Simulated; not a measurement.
An input:

```yaml
crystal:
  lattice:
    - [2.9000667314, 0.0, 0.0]
    - [0.0, 2.9000667314, 0.0]
    - [0.0, 0.0, 2.9000667314]
  atoms:
    - { symbol: Hf, position: [0.0, 0.0, 0.0] }
hamiltonian:
  xc: r2scan
  pseudopotentials:
    kind: paw
    paw:
      Hf: "pseudopotentials/Hf.paw"
basis:
  ecutwfc: 500
  fft_grid_basis: typed
kpoints:
  mp_grid: { grid: [12, 12, 12], shift: [0, 0, 0] }
magnetization:
  spin_polarized: false
scf:
  occupations: { method: fermi_dirac, width: 0.1 }
  lower_state_search: "off"
output:
  stress: true
  write_density: true
  write_potential: true
  elf: true
  volumetric_format: npy
```

and its output:

```
Engine: dft, x86_64-unknown-linux-gnu
Pseudopotentials: kind: paw
Pseudopotential: Hf, paw, valence charge 26, recommended cutoff 500 eV (meta_gga) 
Functional definition: r2SCAN
  parameter k0 = 0.174
  parameter k1 = 0.065
  parameter a1 = 4.9479
  exchange = r2scan_x(k0 = k0, k1 = k1, a1 = a1)
  correlation = r2scan_c
Crystal: 1 atoms, lattice volume = 24.391 Å³
Basis set: ecut = 500 eV, 619 PW (Γ), exchange–correlation on 96×96×96 points (64 copies of the dense FFT grid, shifted against one another)
Bands: 17, of which v1, the nominal top of the filled ones, is band 13 counted from 1 (12 counted from 0)
Symmetry: 48 space group operations
Space group: Pm-3m (ITA 221), of the structure as read, at distance tolerance 2.9e-5 Å
k-points: 84 of 1728
Non-local potential: Hf, projectors of the file, l = 0: 3, l = 1: 2, l = 2: 2, l = 3: 3
PAW form: soft (Blöchl's): semilocal exchange-correlation on the pseudo side does not see the compensation charge
PAW frozen core: Hf, regenerated for the run's functional (the file was generated under x = pbe(κ = 0.804, μ = 0.2195149727645171), c = pbe(β = 0.06672455060314922))
PAW one-centre angular grid: Hf, 974 points (default); XC on 160 Gauss nodes
Initial density: superposition of atomic densities (neutral atoms: chi_scale 0, normalization atom), corrected by the library's trained network
Initial wavefunctions: pseudopotential atomic-orbital guess
Functional: x = r2scan, c = r2scan; τ floored in thin density (d = 2e-4 eV/Å³)
SCF iter   1: F=-15731.850880 eV  HF=-15731.884724 eV  |F-HF|=3.38e-2  |Δ(HF+E_count)|=         —  Δρ=8.65e-3  dr2=1.50e-2  dr2_τ=1.17e-2  ethr=1.77e-3  ⟨swp⟩=4.3  Hψ=6273  notcnv=0
SCF iter   2: F=-15731.880659 eV  HF=-15731.884081 eV  |F-HF|=3.42e-3  |Δ(HF+E_count)|=   6.43e-4  Δρ=2.40e-3  dr2=7.72e-4  dr2_τ=8.45e-4  ethr=5.78e-5  ⟨swp⟩=2.1  Hψ=3873  notcnv=0
SCF iter   3: F=-15731.882718 eV  HF=-15731.882685 eV  |F-HF|=3.29e-5  |Δ(HF+E_count)|=   1.40e-3  Δρ=1.56e-3  dr2=2.82e-4  dr2_τ=5.61e-5  ethr=2.97e-6  ⟨swp⟩=2.0  Hψ=2538  notcnv=0
SCF iter   4: F=-15731.882814 eV  HF=-15731.882789 eV  |F-HF|=2.51e-5  |Δ(HF+E_count)|=   1.03e-4  Δρ=4.34e-4  dr2=1.77e-5  dr2_τ=4.17e-6  ethr=1.09e-6  ⟨swp⟩=2.0  Hψ=2810  notcnv=0
SCF iter   5: F=-15731.882818 eV  HF=-15731.882818 eV  |F-HF|=3.85e-7  |Δ(HF+E_count)|=   2.91e-5  Δρ=6.17e-5  dr2=3.77e-7  dr2_τ=1.19e-7  ethr=6.81e-8  ⟨swp⟩=2.0  Hψ=2530  notcnv=0
SCF iter   6: F=-15731.882818 eV  HF=-15731.882818 eV  |F-HF|=5.08e-9  |Δ(HF+E_count)|=   7.32e-7  Δρ=5.32e-6  dr2=3.21e-9  dr2_τ=5.15e-10  ethr=3.85e-10  ⟨swp⟩=9.3  Hψ=11087  notcnv=0
SCF 1 converged in 6 iterations: F = -15731.882818 eV  dr2 = 3.21e-9
  Residual-converged pass: ⟨swp⟩=1.0  Hψ=1765  notcnv=0  max |occ|·‖R‖ = 7.0e-9 eV (tolerance 1.0e-8 eV)  dr2=3.21e-9  dr2_τ=5.15e-10  dr2_onsite=1.80e-9  max |Δocc| = 2.7e-10
SCF converged after 6 iterations
Free energy (F): -15731.882818 eV
Harris-Foulkes:  -15731.882818 eV  (|F-HF|=5.08e-9)
Internal energy: -15731.832902 eV  (E = F + TS)
E sigma→0 (E₀):  -15731.857860 eV
Entropy (-TS):   -0.049916 eV (-49.916 meV/atom)
Fermi energy:    17.572182 eV
--- Per-component energies (eV) ---
  E_band       = -30.866954
  E_kinetic    = 426.967217
  E_local      = -5475.824099  (includes V_loc(G=0)·N_el)
  E_nonlocal   = -1248.718225
  E_hartree    = 2563.102665
  E_xc         = -283.397238
  E_vxc        = -293.913630  (∫ρ·V_xc dr)
  E_paw        = -6952.548003  (= ΣΔE_a)
  E_vpaw       = 1419.537709  (= ΣTr[D̂ρ^β])
  E_aug_tail   = -0.000001  (compensation charges beyond the density's cutoff)
  E_vtau       = 14.878565  (kinetic-family band-sum trace: ∫τ·v_τ [+ j·A + Jᵃ·Aᵃ] dr)
  E_ewald      = -4761.736740
  E_core_change = 0.321522  (= ΣΔE_core)
  E_smearing   = -0.049916  (= −TS)
  E_closure    = -0.000000  (closes the sum)
  Σ components = -15731.882818   (vs F -15731.882818, Δ=0.00e0)
--- Stress (GPa, compression-positive) ---
       -0.025884       0.000000       0.000000
        0.000000      -0.025884       0.000000
        0.000000       0.000000      -0.025884
  P = ⅓ Tr σ = -0.0259 GPa (-0.259 kbar)
--- Band table (eV; the first three rows and the last of 84) ---
  k-point 0: bands = ["-45.8737", "-13.4444", "-13.4444", "-13.4444", "5.7381", "5.7381", "5.7381", "5.7815", "5.7902", "5.7902", "5.7902", "10.6866", "15.9864", "15.9864", "24.5338", "24.5338", "24.5338"]
  k-point 1: bands = ["-45.8691", "-13.5174", "-13.4385", "-13.4385", "5.7361", "5.7403", "5.7403", "5.7806", "5.7823", "5.7920", "5.7920", "10.8800", "16.0433", "16.1658", "24.1553", "24.1553", "24.5578"]
  k-point 2: bands = ["-45.8565", "-13.7131", "-13.4222", "-13.4222", "5.7305", "5.7457", "5.7457", "5.7620", "5.7782", "5.7973", "5.7973", "11.4190", "16.2033", "16.6529", "23.3033", "23.3033", "24.6241"]
  k-point 83: bands = ["-45.6715", "-14.1965", "-14.1965", "-14.1965", "5.7212", "5.7443", "5.7443", "5.7443", "5.7981", "5.7981", "5.7981", "16.2998", "16.2998", "16.2998", "24.7504", "26.8884", "26.8884"]
```

Command:

```sh
dft run input.yaml --threads 1 --pin off --max-ram 3584MiB --backend cpu --events-out ev --progress --plain --runs-dir out
```

On 1 thread of Intel(R) Xeon(R) Platinum 8259CL CPU @ 2.50GHz (Skylake/Cascade Lake) (shared host) this took about 10 s of wall time and 10 s of CPU time.
